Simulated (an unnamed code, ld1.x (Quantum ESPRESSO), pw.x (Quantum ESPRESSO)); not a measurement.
**Equation-of-state test of one RRKJ potential (Cl (Z = 17))**

```
Element                 : Cl
Generator               : ld1.x (Quantum ESPRESSO) 7.5
Type                    : norm-conserving RRKJ (Kleinman–Bylander form)
Functional              : LDA (PW92)
Relativity              : scalar-relativistic
Frozen core             : [Ne]
Valence charge          : 7
Reference configuration : 3s2 3p5
Partial waves           : 3s (bound): rc 1.05 bohr; 3p (bound): rc 1.15 bohr; 3d channel at 0.35 Ry: rc 1.10 bohr
Local potential         : all-electron potential smoothed inside 0.90 bohr (lloc = -1)
Core correction         : none
```

Crystal test: fcc Cl in pw.x 7.5, no spin, 14³ k-points, Fermi–Dirac smearing 0.01 Ry, cutoffs 110/440 Ry. The reference is all-electron LAPW (unnamed code) with the same functional, mesh and smearing; V0 and B0 come from Birch–Murnaghan fits to the pressures at five volumes. Errors are pseudo minus all-electron; Δ is the rms difference of the E(V) curves that follow from these fits, minima aligned, over ±6 % about the mean V0. Mesh and smearing are coarse, so the numbers serve the comparison and aren't converged zero-temperature values; the lattice is a test structure that the element need not adopt.

All-electron: a0 = 4.182 Å (V0 = 18.29 Å³/atom), B0 = 52.6 GPa.

Question: How far does the potential miss the all-electron equation of state?

Answer: mean pressure error (GPa): -0.70; a0 (Å): 4.164; a0 error (%): -0.44; B0 error (%): +2.9; Δ (meV/atom): 2.8.

```json
{"V (Å³/atom)": "17.388", "P all-electron (GPa)": "3.01", "P pseudo (GPa)": "2.21"}
{"V (Å³/atom)": "17.845", "P all-electron (GPa)": "1.37", "P pseudo (GPa)": "0.62"}
{"V (Å³/atom)": "18.303", "P all-electron (GPa)": "-0.04", "P pseudo (GPa)": "-0.74"}
{"V (Å³/atom)": "18.761", "P all-electron (GPa)": "-1.26", "P pseudo (GPa)": "-1.91"}
{"V (Å³/atom)": "19.218", "P all-electron (GPa)": "-2.31", "P pseudo (GPa)": "-2.91"}
```

Question: At the middle volume, how do free energy and pressure move when the wave cutoff is lowered (ecutrho kept at four times it)?

Answer:

```tsv
cutoff (Ry)	shift of F (meV/atom)	shift of P (GPa)
50	+467.9	-3.76
66	+176.9	-5.80
88	+7.8	-0.77
```

Input at the middle volume:

```
&control
  calculation='scf', prefix='x', pseudo_dir='./', outdir='./tmp', tstress=.true., disk_io='none'
/
&system
  ibrav=0, nat=1, ntyp=1, ecutwfc=110, ecutrho=440, nbnd=11,
  occupations='smearing', smearing='fd', degauss=0.01
/
&electrons
  conv_thr=1e-09, mixing_beta=0.4, electron_maxstep=70
/
ATOMIC_SPECIES
Cl 1.0 Cl.UPF
CELL_PARAMETERS angstrom
  0.00000000 2.09169052 2.09169052
  2.09169052 0.00000000 2.09169052
  2.09169052 2.09169052 0.00000000
ATOMIC_POSITIONS crystal
Cl 0.0000 0.0000 0.0000
K_POINTS automatic
14 14 14 0 0 0
```

```bash
pw.x < Cl.scf.in > Cl.scf.out
```

Lines of the output:

```
Message from routine setup:
     using ibrav=0 with symmetry is DISCOURAGED, use correct ibrav instead
     lattice parameter (alat)  =       5.5900  a.u.
     unit-cell volume          =     123.5148 (a.u.)^3
     number of electrons       =         7.00
     number of Kohn-Sham states=           11
     kinetic-energy cutoff     =     110.0000  Ry
     charge density cutoff     =     440.0000  Ry
     scf convergence threshold =      1.0E-09
     Exchange-correlation= PW
     number of k points=   104  Fermi-Dirac smearing, width (Ry)=  0.0100
     iteration #  1     ecut=   110.00 Ry     beta= 0.40
     total energy              =     -29.95563419 Ry
     estimated scf accuracy    <       0.00030123 Ry
     iteration #  2     ecut=   110.00 Ry     beta= 0.40
     total energy              =     -29.95565181 Ry
     estimated scf accuracy    <       0.00005767 Ry
     iteration #  3     ecut=   110.00 Ry     beta= 0.40
     total energy              =     -29.95566049 Ry
     estimated scf accuracy    <       0.00000478 Ry
     iteration #  4     ecut=   110.00 Ry     beta= 0.40
     total energy              =     -29.95566081 Ry
     estimated scf accuracy    <       0.00000001 Ry
     iteration #  5     ecut=   110.00 Ry     beta= 0.40
     total energy              =     -29.95566083 Ry
     estimated scf accuracy    <          3.1E-09 Ry
     iteration #  6     ecut=   110.00 Ry     beta= 0.40
     the Fermi energy is     5.0180 ev
!    total energy              =     -29.95566083 Ry
     estimated scf accuracy    <          2.5E-10 Ry
     smearing contrib. (-TS)   =      -0.00621465 Ry
     The total energy is F=E-TS. E is the sum of the following terms:
     one-electron contribution =       1.19559254 Ry
     hartree contribution      =       2.90541538 Ry
     xc contribution           =      -5.63228694 Ry
     ewald contribution        =     -28.41816717 Ry
     convergence has been achieved in   6 iterations
          total   stress  (Ry/bohr**3)                   (kbar)     P=       -7.42
     Message from routine punch:
     Nothing written, as per user request (disk_io='none')
```

The run at the middle volume (104 k-points, 6 iterations) took about 35 s on one core of a shared host (Neoverse-V1, 32 threads, 247 GiB, load 14).
